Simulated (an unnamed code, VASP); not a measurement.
**HgSe in VASP and in the unnamed code**

```
CELL_PARAMETERS angstrom
3.44780 0.00000 0.00000
0.00000 3.44780 0.00000
0.00000 0.00000 3.44780
ATOMIC_POSITIONS crystal
Hg 0.00000 0.00000 0.00000
Se 0.50000 0.50000 0.50000
```

Alike in both runs: task single point; functional LDA; k mesh 12 × 12 × 12; occupations fermi-dirac, width 0.15 eV; no spin polarisation.

|  | VASP | unnamed code |
| --- | --- | --- |
| version | VASP 6.6.1 | unnamed code |
| potentials or method | VASP PAW LDA potentials, release 64 (Hg, Se) | scalar-relativistic, plane waves, PAW |
| plane-wave cutoff (eV) | 520 | 420 |
| valence electrons in the cell | 18 | 36 |

The unnamed code gave:

* gap on the k mesh at the Fermi level (eV): none
* pressure (GPa): 2.5

Problem. What did VASP give for the same quantities?

Solution. gap on the k mesh at the Fermi level (eV): none; pressure (GPa): 3.2.

A gap of «none» marks a metal or a gap that the smearing closes. The two sets of potentials don't hold the same shells in valence.

Spin-orbit coupling is left out, which matters for the levels of Hg.

Cost of the runs:

- unnamed code: 6 s of wall time on 1 thread (processor not recorded), started by `dft run input.yaml --threads 1 --pin off --max-ram 1228MiB --backend cpu --events-out ev --progress --plain --runs-dir out`.

Each run was timed once on a shared host, so it is rough. A run may also have computed things that aren't shown. The unnamed code was a development build.
